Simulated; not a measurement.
All numbers below come from DFT PBE, scalar-relativistic, plane waves, PAW. All cells share a 420 eV cutoff and Γ-centred k meshes spaced about 0.3 Å⁻¹ or finer (0.25 for metals, 2π included). No spin polarisation in the final relaxations.

These are static total energies at zero pressure. All come from trial cells, and lower structures may exist.

Task: Order these relaxed structures of SnBr3 by energy, lowest first, with the energy over the lowest of them.
A.

```
CELL_PARAMETERS angstrom
7.44598 0.00000 0.00000
-3.72299 6.44841 0.00000
0.00000 0.00000 8.75833
ATOMIC_POSITIONS crystal
Sn 0.00000 0.00000 0.16426
Sn 0.00000 0.00000 0.83574
Br 0.68561 0.68561 0.26243
Br 0.31439 0.00000 0.26243
Br 0.00000 0.31439 0.26243
Br 0.00000 0.68561 0.73757
Br 0.31439 0.31439 0.73757
Br 0.68561 0.00000 0.73757
```

B.

```
CELL_PARAMETERS angstrom
3.67009 2.11893 6.92735
-3.67009 2.11893 6.92735
0.00000 -4.23786 6.92735
ATOMIC_POSITIONS crystal
Sn 0.83330 0.83330 0.83330
Sn 0.16058 0.16058 0.16058
Br 0.07059 0.48327 0.72857
Br 0.48327 0.72857 0.07059
Br 0.72857 0.07059 0.48327
Br 0.59802 0.17971 0.95424
Br 0.95424 0.59802 0.17971
Br 0.17971 0.95424 0.59802
```

C.

```
CELL_PARAMETERS angstrom
7.38860 0.00000 0.00000
-3.69430 6.39871 0.00000
0.00000 0.00000 6.96654
ATOMIC_POSITIONS crystal
Sn 0.00000 0.00000 0.00000
Sn 0.00000 0.00000 0.50000
Br 0.69962 0.00000 0.75000
Br 0.00000 0.30038 0.25000
Br 0.30038 0.00000 0.25000
Br 0.00000 0.69962 0.75000
Br 0.69962 0.69962 0.25000
Br 0.30038 0.30038 0.75000
```

Result: B (0 meV/atom), A (45 meV/atom), C (82 meV/atom). Forms: B R3; A P-31m; C P6_3/mcm. Counting Br atoms around Sn (those within 1.25 times the shortest such distance or 1.15 times the sum of covalent radii, 1.27 where that leaves under three): B has Sn 6; A has Sn 3; C has Sn 6.

No dispersion correction is applied, so the spacing and binding between layers, chains or molecules are poorly described (R3, P-31m, P6_3/mcm), and this can change margins and order among such cells. With atoms moved at random, R3 and P-31m came back. Without a clear test, and held by symmetry: P6_3/mcm. Some structure types and database cells were kept out of the candidates from the start, so a known form may be missing.

Timing: 6 of the runs behind this (PBE cell relaxation; inputs of 8 atoms) took 46 s to 15 min of wall time each (median 93 s), on one thread of Intel Xeon at 2.5 GHz (Skylake/Cascade Lake). Launch command: `dft run input.yaml --threads 1 --pin off --max-ram 2560MiB --backend cpu --events-out ev --progress --plain --runs-dir out`. The hosts were shared, and the program was a development build.
